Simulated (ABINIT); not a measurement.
Set up this calculation in ABINIT 10.8.3 (patched build), as the native input.

* Task: single point
* Functional: PBE
* Potentials or basis: JTH PAW PBE v2.0
* Cutoff: 517 eV
* k mesh: 8 × 8 × 8
* Occupations: fermi-dirac, width 0.05 eV
* Spin: no spin polarisation
* Fine-grid cutoff: 1034.03 eV

The structure of MgSe lies in POSCAR:

```
MgSe
1.0
    3.4479800000      0.0000000000      0.0000000000
    0.0000000000      3.4479800000      0.0000000000
    0.0000000000      0.0000000000      3.4479800000
Mg Se
1 1
Direct
    0.0000000000      0.0000000000      0.0000000000  Mg
    0.5000000000      0.5000000000      0.5000000000  Se
```

The cell was built by a generator and needn't be a form met in nature.

The input as run:

run.abi

```
pp_dirpath "./"
pseudos "Mg.GGA_PBE-JTH.xml, Se.GGA_PBE-JTH.xml"

structure "poscar:POSCAR"
natom 2

ecut 19.0
pawecutdg 38.0
pawxcdev 0

kptopt 1
ngkpt 8 8 8
nshiftk 1
shiftk 0.0 0.0 0.0

ixc 11

nband 12
occopt 3
tsmear 0.05 eV

nstep 100
tolvrs 1.0e-9

iomode 3
prtwf 0
prteig 0
prtebands 0
enunit 2
prtden 1
prtvha 1
prtvclmb 1
prtpot 1
```

Potentials or basis: JTH PAW PBE v2.0.

The run is started by

```sh
$ abinit run.abi > log 2>&1
```

Results of the run:

| Property | Result |
| --- | --- |
| Pressure | -0.2 GPa |
| Band gap on the k mesh | none (metal or under the smearing width) |
| Valence electrons inside the program's atomic spheres | Mg 8.15; Se 3.96 |

It took 15 s on 1 thread of Arm Neoverse V1 (shared host), peak memory 0.1 GiB.
